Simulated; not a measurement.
All numbers below come from DFT PBE, scalar-relativistic, plane waves, PAW. All cells share a 420 eV cutoff and Γ-centred k meshes spaced at most about 0.3 Å⁻¹ (about 0.25 or finer for metals, 2π included). No spin polarisation.

Each guess is relaxed in cell and atoms at zero pressure, on a coarse mesh first where it starts far from rest and then on a converged one. The steps can't lower the symmetry of the start, but it can rise. Energies are static (0 K, no zero-point motion).

Two unrelaxed guesses for SiGe4W:

A.

```yaml
crystal:
  lattice:
    - [3.72768, 0.00000, 0.00000]
    - [-1.86384, 3.22826, 0.00000]
    - [0.00000, 0.00000, 7.96900]
  atoms:
    - { symbol: Si, position: [0.00000, 0.00000, 0.00000] }
    - { symbol: Ge, position: [0.33333, 0.66667, 0.74077] }
    - { symbol: Ge, position: [0.33333, 0.66667, 0.25923] }
    - { symbol: Ge, position: [0.66667, 0.33333, 0.74077] }
    - { symbol: Ge, position: [0.66667, 0.33333, 0.25923] }
    - { symbol: W, position: [0.00000, 0.00000, 0.50000] }
```

B.

```yaml
crystal:
  lattice:
    - [2.97103, 0.00000, 0.00000]
    - [0.00000, 2.97103, 0.00000]
    - [0.00000, 0.00000, 11.19578]
  atoms:
    - { symbol: Si, position: [0.00000, 0.00000, 0.50000] }
    - { symbol: Ge, position: [0.50000, 0.50000, 0.36453] }
    - { symbol: Ge, position: [0.50000, 0.50000, 0.86434] }
    - { symbol: Ge, position: [0.50000, 0.50000, 0.13566] }
    - { symbol: Ge, position: [0.50000, 0.50000, 0.63547] }
    - { symbol: W, position: [0.00000, 0.00000, 0.00000] }
```

Question: Which guess leads to the lower structure, and by how much?

Answer: B ends lower, by 127 meV/atom. A: P6/mmm at 16.0 Å³/atom → P6/mmm at 17.0 Å³/atom; B: P4/mmm at 16.5 Å³/atom → P4/mmm at 18.6 Å³/atom. Counting Ge or Si atoms around W (for each partner element, those within 1.25 times its shortest distance or 1.15 times the sum of covalent radii, where it is the nearest in units of that sum or under 1.3; a plus sign parts groups by distance over the sum of covalent radii), the end of A has W 2+12 and the end of B has W 8. The end of A holds Ge–Ge chains (shortest 2.52 Å); the end of B holds Ge–Ge pairs (shortest 2.58 Å). End of A. Conventional cell: a = 4.776 Å, c = 5.171 Å. Around Si lie 2 W at 2.59 Å and 12 Ge at 3.06 Å; Ge has 5 Ge at 2.52–2.76 Å, 3 W at 3.03 Å and 3 Si at 3.06 Å; W is surrounded by 2 Si at 2.59 Å and 12 Ge at 3.03 Å. End of B. Conventional cell: a = 3.191 Å, c = 10.979 Å. Around Si lie 8 Ge at 2.69 Å and 4 Si at 3.19 Å; around Ge on its first site lie 1 Ge at 2.58 Å, 4 Si at 2.69 Å, 1 Ge at 2.93 Å and 4 Ge at 3.19 Å; W is surrounded by 8 Ge at 2.68 Å and 4 W at 3.19 Å; 1 more site not described.

Ends held by symmetry can be saddle points. Even the lowest of the cells shown lies +0.38 eV/atom against the elements. These runs have no spin–orbit coupling, which can matter for W.

Some types were kept out of the candidates beforehand, so the set may lack a known form.
